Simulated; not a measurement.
# Charge transition levels of Fe started on a Ti site in rutile TiO2

Supercell of 72 atoms (a = 9.183 Å, b = 9.183 Å, c = 8.817 Å, α = 90.00°, β = 90.00°, γ = 90.00°), the single k point (¼, ¼, ¼) without its symmetry partners, the program with PAW and plane waves, without spin–orbit coupling. Each charge state was relaxed with PBEsol; where several starts ran, each row takes the lowest. The valence top and gap of the host come from its small cell on a dense mesh, with the band extrema sought between the mesh points, lined up by the mean potential. Energies hold the monopole and alignment terms (assumed dielectric constant 100) and put the Fermi level at the host's valence top.

PBEsol (host gap 1.87 eV):

```tsv
charge	energy less that of q = +1 (eV)	moment (μB)	nearest atoms to the placed atom or the middle of the vacant sites (Å)
+1	0.000	3.0	O 1.83, O 1.83, O 1.84, O 1.84, O 1.90, O 1.93
−1	1.624	1.0	O 1.91, O 1.92, O 1.92, O 1.92, O 1.92, O 1.93
−2	3.168	0 (no spin)	O 1.93, O 1.93, O 1.93, O 1.93, O 1.93, O 1.94
```

Where do the PBEsol transition levels lie? A level (q/q′) is [E(q′) − E(q)]/(q − q′).

Among the charges computed, from the valence top: (+1/−1) at 0.81 eV, across charges that are missing here (it is a level only if those are never the lowest); (−1/−2) at 1.54 eV.

Among the computed charges, Fe on the Ti site is most favourable as −1 for Fermi levels between 0.81 and 1.54 eV, from mid-gap to high in the PBEsol gap. Formally this is Fe³⁺ replacing Ti⁴⁺, the familiar acceptor that compensates donors in rutile. The moments of 3.0 and 1.0 μB fit d³ and low-spin d⁵, although strong Fe–O covalency makes the formal count for +1 less certain. Added electrons then probably enter t₂g-like orbitals, which are only weakly π-antibonding, so the Fe–O distances grow modestly rather than jumping as they would on filling the σ-antibonding e_g-like orbitals.

The low-spin −1 state conflicts with the well-known high-spin Fe³⁺ in rutile. The likely cause is that the semilocal functional underestimates exchange splitting relative to the ligand field, though a high-spin solution may also have been missed. A lower-lying high-spin −1 state would move the first level down and the second up, while a spin-polarised −2 state of lower energy would pull the second back down. The width of the −1 window is therefore not settled.

Wall time of the runs: PBEsol single point (6 runs), 1.5 to 23 s each on 7 to 8 threads, plus one NVIDIA GB300 GPU for 3 of the runs; PBEsol relaxation (3 runs, 72 atoms), 6.6 to 14 s each on one NVIDIA GB200 GPU, with 8 threads. They ran on 7 to 8 threads of Arm Neoverse V2 (where recorded), plus one NVIDIA GB200 or GB300 GPU for 6 of the runs. Each time covers all that its run computed. Some machines were shared, so the times are rough. The program was a development build.
